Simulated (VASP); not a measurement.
# MgO in VASP: relaxation of the atoms with PBEsol

Aim: the relaxation of the atoms of MgO with PBEsol.

Program: VASP 6.6.1. These are calculated values, not measurements. Logs are shortened: lines on timing, memory, paths and dates and some standing lists are left out, and cuts for length are marked.

## Step 1: The slab as given

The cell holds a slab with vacuum, 8 atoms: a = 2.975 Å, b = 2.975 Å, c = 27.500 Å, α = 90.00°, β = 90.00°, γ = 90.00°.

The cell was built by a generator and needn't be a form met in nature.

## Step 2: Relaxation of the atoms, PBEsol

INCAR reads:

```
  PREC = Accurate
  ENCUT = 520
  EDIFF = 1E-6
  ISMEAR = 0
  SIGMA = 0.05
  LREAL = F
  LASPH = T
  NELM = 120
  ALGO = Normal
  ISIF = 2
  LWAVE = F
  LCHARG = F
  LDIPOL = T
  IDIPOL = 3
  DIPOL = 0.5 0.5 0.500
  GGA = PS
  IBRION = 2
  NSW = 90
  EDIFFG = -0.02
  KPAR = 2
```

KPOINTS reads:

```
Automatic mesh
0
Gamma
  11 11 1
```

POSCAR reads:

```
MgO
1.0
    2.9754204700      0.0000000000      0.0000000000
    0.0000000000      2.9754204700      0.0000000000
    0.0000000000      0.0000000000     27.4997168400
Mg O
4 4
Direct
    0.0000000000      0.0000000000      0.3852384500
    0.5000000000      0.5000000000      0.4617461500
    1.0000000000      1.0000000000      0.5382538500
    0.5000000000      0.5000000000      0.6147615500
    0.5000000000      0.5000000000      0.3852384500
    0.0000000000      1.0000000000      0.4617461500
    0.5000000000      0.5000000000      0.5382538500
    0.0000000000      1.0000000000      0.6147615500
```

Potentials or basis: VASP PAW PBE potentials, release 64 (Mg, O).

Run with:

```console
> cat potpaw_PBE.64/Mg/POTCAR potpaw_PBE.64/O/POTCAR > POTCAR
> mpirun -np 2 vasp_std > vasp.out
```

OUTCAR:

```text
PREC = Accurate
   ENCUT = 520
   EDIFF = 1E-6
   ISMEAR = 0
   LREAL = F
   LASPH = T
   NELM = 120
   ISIF = 2
   GGA = PS
   IBRION = 2
   NSW = 90
   EDIFFG = -0.02

 ion  position               nearest neighbor table
   1  0.000  0.000  0.385-   5 2.10   5 2.10   5 2.10   5 2.10   6 2.10   2 2.98   2 2.98   2 2.98
                             2 2.98
   2  0.500  0.500  0.462-   6 2.10   6 2.10   6 2.10   6 2.10   7 2.10   5 2.10   3 2.98   3 2.98
                             3 2.98   3 2.98   1 2.98   1 2.98   1 2.98   1 2.98
   3  0.000  0.000  0.538-   7 2.10   7 2.10   7 2.10   7 2.10   6 2.10   8 2.10   2 2.98   2 2.98
                             2 2.98   2 2.98   4 2.98   4 2.98   4 2.98   4 2.98
   4  0.500  0.500  0.615-   8 2.10   8 2.10   8 2.10   8 2.10   7 2.10   3 2.98   3 2.98   3 2.98
                             3 2.98
   5  0.500  0.500  0.385-   1 2.10   1 2.10   1 2.10   1 2.10   2 2.10
   6  0.000  0.000  0.462-   2 2.10   2 2.10   2 2.10   2 2.10   3 2.10   1 2.10
   7  0.500  0.500  0.538-   3 2.10   3 2.10   3 2.10   3 2.10   2 2.10   4 2.10
   8  0.000  0.000  0.615-   4 2.10   4 2.10   4 2.10   4 2.10   3 2.10

  LATTYP: Found a simple tetragonal cell.
 ALAT       =     2.9754204700
 C/A-ratio  =     9.2422960443

  Lattice vectors:

 A1 = (   2.9754204700,   0.0000000000,   0.0000000000)
 A2 = (   0.0000000000,   2.9754204700,   0.0000000000)
 A3 = (   0.0000000000,   0.0000000000,  27.4997168400)

Analysis of symmetry for initial positions (statically):
=====================================================================
 Subroutine PRICEL returns:
 Original cell was already a primitive cell.

 Routine SETGRP: Setting up the symmetry group for a
 simple tetragonal supercell.

 Subroutine GETGRP returns: Found 16 space group operations
 (whereof  8 operations were pure point group operations)
 out of a pool of 16 trial point group operations.

The static configuration has the point symmetry C_4v.
 The point group associated with its full space group is D_4h.

Analysis of symmetry for dynamics (positions and initial velocities):
=====================================================================
 Subroutine PRICEL returns:
 Original cell was already a primitive cell.

 Routine SETGRP: Setting up the symmetry group for a
 simple tetragonal supercell.

 Subroutine GETGRP returns: Found 16 space group operations
 (whereof  8 operations were pure point group operations)
 out of a pool of 16 trial point group operations.

The dynamic configuration has the point symmetry C_4v.
 The point group associated with its full space group is D_4h.

 Subroutine INISYM returns: Found 16 space group operations
 (whereof  8 operations are pure point group operations),
 and found     1 'primitive' translations

----------------------------------------------------------------------------------------

                                     Primitive cell

  volume of cell :     243.4585

  direct lattice vectors                    reciprocal lattice vectors
     2.975420470  0.000000000  0.000000000     0.336086953  0.000000000  0.000000000
     0.000000000  2.975420470  0.000000000     0.000000000  0.336086953  0.000000000
     0.000000000  0.000000000 27.499716840     0.000000000  0.000000000  0.036364011

  length of vectors
     2.975420470  2.975420470 27.499716840     0.336086953  0.336086953  0.036364011

  position of ions in fractional coordinates (direct lattice)
     0.000000000  0.000000000  0.385238450
     0.500000000  0.500000000  0.461746150
     0.000000000  0.000000000  0.538253850
     0.500000000  0.500000000  0.614761550
     0.500000000  0.500000000  0.385238450
     0.000000000  0.000000000  0.461746150
     0.500000000  0.500000000  0.538253850
     0.000000000  0.000000000  0.614761550

  ion indices of the primitive-cell ions
   primitive index   ion index
                 1           1
                 2           2
                 3           3
                 4           4
                 5           5
                 6           6
                 7           7
                 8           8

----------------------------------------------------------------------------------------

 KPOINTS: Automatic mesh

Automatic generation of k-mesh.
 Grid dimensions read from file:
 generate k-points for:   11   11    1

 Generating k-lattice:

  Cartesian coordinates                     Fractional coordinates (reciprocal lattice)
     0.030553359  0.000000000  0.000000000     0.090909091  0.000000000  0.000000000
     0.000000000  0.030553359  0.000000000     0.000000000  0.090909091  0.000000000
     0.000000000  0.000000000  0.036364011     0.000000000  0.000000000  1.000000000

  Length of vectors
     0.030553359  0.030553359  0.036364011

  Shift w.r.t. Gamma in fractional coordinates (k-lattice)
     0.000000000  0.000000000  0.000000000

 Subroutine IBZKPT returns following result:
 ===========================================

 Found     21 irreducible k-points:

 Following reciprocal coordinates:
            Coordinates               Weight
  0.000000  0.000000  0.000000      1.000000
  0.090909  0.000000  0.000000      4.000000
  0.181818  0.000000  0.000000      4.000000
  0.272727  0.000000  0.000000      4.000000
  0.363636  0.000000  0.000000      4.000000
  0.454545  0.000000  0.000000      4.000000
[... 13 lines left out ...]
  0.454545  0.363636  0.000000      8.000000
  0.454545  0.454545  0.000000      4.000000
   k-points           NKPTS =     21   k-points in BZ     NKDIM =     21   number of bands    NBANDS=     21
   number of dos      NEDOS =    301   number of ions     NIONS =      8
   total plane-waves  NPLWV = 120960
   dimension x,y,z NGX =    24 NGY =   24 NGZ =  210
   dimension x,y,z NGXF=    48 NGYF=   48 NGZF=  420
   ions per type =               4   4
   NGX,Y,Z   is equivalent  to a cutoff of  13.41, 13.41, 12.70 a.u.
   NGXF,Y,Z  is equivalent  to a cutoff of  26.82, 26.82, 25.39 a.u.
 SYSTEM =  unknown system
   PREC   = accura    normal or accurate (medium, high low for compatibility)
   ISTART =      0    job   : 0-new  1-cont  2-samecut
   ICHARG =      2    charge: 1-file 2-atom 10-const
   ISPIN  =      1    spin polarized calculation?
   LNONCOLLINEAR =      F non collinear calculations
   LSORBIT =      F    spin-orbit coupling
   LASPH  =      T    aspherical Exc in radial PAW
   ENCUT  =  520.0 eV  38.22 Ry    6.18 a.u.   5.53  5.53 51.13*2*pi/ulx,y,z
   NELM   =    120;   NELMIN=  2; NELMDL= -5     # of ELM steps
   EDIFF  = 0.1E-05   stopping-criterion for ELM
   LREAL  =      F    real-space projection
   EDIFFG = -.2E-01   stopping-criterion for IOM
   NSW    =     90    number of steps for IOM
   IBRION =      2    ionic relax: 0-MD 1-quasi-New 2-CG
   NFREE  =      1    steps in history (QN), initial steepest desc. (CG)
   ISIF   =      2    stress and relaxation
   ISYM   =      2    0-nonsym 1-usesym 2-fastsym
   POTIM  = 0.5000    time-step for ionic-motion
   TEBEG  =    0.0;   TEEND  =   0.0 temperature during run
   PSTRESS=    0.0 pullay stress
   NELECT =      32.0000    total number of electrons
   NUPDOWN=      -1.0000    fix difference up-down
   EMIN   =  10.00;   EMAX   =-10.00  energy-range for DOS
   EFERMI =   0.00;   METHOD = LEGACY
   ISMEAR =     0;   SIGMA  =   0.05  broadening in eV -4-tet -1-fermi 0-gaus
   EFERMI_NEDOS =   21; number of points for ismear=-14 and -15
   IALGO  =     38    algorithm
   IMIX   =      4    mixing-type and parameters
     AMIX     =   0.40;   BMIX     =  1.00
     AMIX_MAG =   1.60;   BMIX_MAG =  1.00
  volume/ion in A,a.u.               =      30.43       205.37
  Fermi-wavevector in a.u.,A,eV,Ry     =   0.832370  1.572952  9.426662  0.692840
  Thomas-Fermi vector in A             =   1.945415
   LORBIT       =      0    0 simple, 1 ext, 2 COOP (PROOUT), +10 PAW based schemes
   GGA     = PS    functional components
   LHFCALC =     F    Hartree Fock is set to
   AEXX    =    0.0000 exact exchange contribution
   IVDW    =     0    specifies the selected vdW correction
   LEPSILON=     F    determine dielectric tensor
   LRPA    =     F    only Hartree local field effects (RPA)
 conjugate gradient relaxation of ions
 non-spin polarized calculation
 Gauss-broadening in eV      SIGMA  =   0.05
  energy-cutoff  :      520.00
  volume of cell :      243.46
 maximum number of plane-waves:      6615
 NGX is ok and might be reduce to    24
   NGX = 11   NGY = 11   NGZ =103

--------------------------------------- Ionic step        1  -------------------------------------------

 number of electron      31.9999987 magnetization

 Free energy of the ion-electron system (eV)
  ---------------------------------------------------
  ext. energy  EPLUGINS =         0.00000000
  ---------------------------------------------------
  free energy    TOTEN  =       -48.89680428 eV

  energy without entropy =      -48.89680428  energy(sigma->0) =      -48.89680428

------------------------ aborting loop because EDIFF is reached ----------------------------------------

  FORCE on cell =-STRESS in cart. coord.  units (eV):
  Direction    XX          YY          ZZ          XY          YZ          ZX
  --------------------------------------------------------------------------------------
  -------------------------------------------------------------------------------------
  Total       -3.6582515     -3.6582515      0.0964940      0.0000000     -0.0000000      0.0000000
  in kB      -24.0746078    -24.0746078      0.6350181      0.0000000     -0.0000000      0.0000000
  external PRESSURE =     -15.8380659 kB  Pullay stress =       0.0000000 kB
[... 107 lines left out ...]
  FREE ENERGIE OF THE ION-ELECTRON SYSTEM (eV)
  ---------------------------------------------------
  free  energy   TOTEN  =       -48.9173888188 eV

  energy  without entropy=      -48.9173888188  energy(sigma->0) =      -48.91738882

 dipolmoment           0.000000      0.000000      0.000000 electrons x Angstroem

--------------------------------------- Ionic step        4  -------------------------------------------

 number of electron      31.9999987 magnetization

 dipolmoment           0.000000      0.000000     -0.000000 electrons x Angstroem

 Free energy of the ion-electron system (eV)
  ---------------------------------------------------
  ext. energy  EPLUGINS =         0.00000000
  ---------------------------------------------------
  free energy    TOTEN  =       -48.91838717 eV

  energy without entropy =      -48.91838717  energy(sigma->0) =      -48.91838717

 E-fermi :  -2.4771     XC(G=0):  -3.9975

 val. band max:       -2.7092325898   @ k =   0.0000   0.0000   0.0000
 cond. band min:       0.9412166582   @ k =   0.0000   0.0000   0.0000
 fundamental gap:      3.6504492480
 Fermi energy:        -2.4770694429

 k-point     1 :       0.0000    0.0000    0.0000
  band No.  band energies     occupation
      1     -19.7032      2.00000
      2     -19.1110      2.00000
      3     -18.4996      2.00000
      4     -18.2913      2.00000
      5      -6.4676      2.00000
      6      -5.4073      2.00000
[... 493 lines left out ...]
     20       6.8604      0.00000
     21       7.5336      0.00000

------------------------ aborting loop because EDIFF is reached ----------------------------------------

 vacuum level on the upper side and lower side of the slab       (xc-potential included)        -0.205        -0.205

  FORCE on cell =-STRESS in cart. coord.  units (eV):
  Direction    XX          YY          ZZ          XY          YZ          ZX
  --------------------------------------------------------------------------------------
  -------------------------------------------------------------------------------------
  Total       -3.6162374     -3.6162374      0.0576910      0.0000000      0.0000000     -0.0000000
  in kB      -23.7981173    -23.7981173      0.3796593      0.0000000      0.0000000     -0.0000000
  external PRESSURE =     -15.7388585 kB  Pullay stress =       0.0000000 kB
[... 23 lines left out ...]
  FREE ENERGIE OF THE ION-ELECTRON SYSTEM (eV)
  ---------------------------------------------------
  free  energy   TOTEN  =       -48.9183871706 eV

  energy  without entropy=      -48.9183871706  energy(sigma->0) =      -48.91838717

 reached required accuracy - stopping structural energy minimisation

 vacuum level on the upper side and lower side of the slab         2.370         2.370
```

Wall time 4.1 min (2 MPI ranks of Intel Xeon Platinum 8488C (Sapphire Rapids), shared host); peak memory 0.39 GiB.

Results:

| Property | Result |
| --- | --- |
| Free energy | -48.9184 eV |
| Energy gained by relaxing | 2.7 meV/atom |
| Ionic steps | 4 |
| Largest force after relaxing | 0.010 eV/Å |
| Band gap on the k mesh | 3.65 eV, direct |

Forces in eV/Å, atoms in the order of the input:
```
Mg   0.000  0.000 -0.010
Mg   0.000  0.000 -0.008
Mg   0.000  0.000  0.008
Mg   0.000  0.000  0.010
O    0.000  0.000 -0.009
O    0.000  0.000 -0.006
O    0.000  0.000  0.006
O    0.000  0.000  0.009
```

Step by step:
| step | energy change (eV) | largest force (eV/Å) | pressure (GPa) |
| --- | --- | --- | --- |
| 1 | 0.0000 | 0.4635 | -1.58 |
| 2 | -0.0205 | 0.0935 | -1.57 |
| 3 | -0.0206 | 0.0998 | -1.56 |
| 4 | -0.0216 | 0.0099 | -1.57 |

Final structure:
```
Mg O
1.0
     2.97542    0.00000    0.00000
     0.00000    2.97542    0.00000
     0.00000    0.00000   27.49972
Mg O
4 4
Direct
  0.00000 0.00000 0.38605
  0.50000 0.50000 0.46159
  0.00000 0.00000 0.53841
  0.50000 0.50000 0.61395
  0.50000 0.50000 0.38430
  0.00000 0.00000 0.46192
  0.50000 0.50000 0.53808
  0.00000 0.00000 0.61570
```

Caveat: the PAW data sets were made with another functional, which shifts forces and pressure a little.
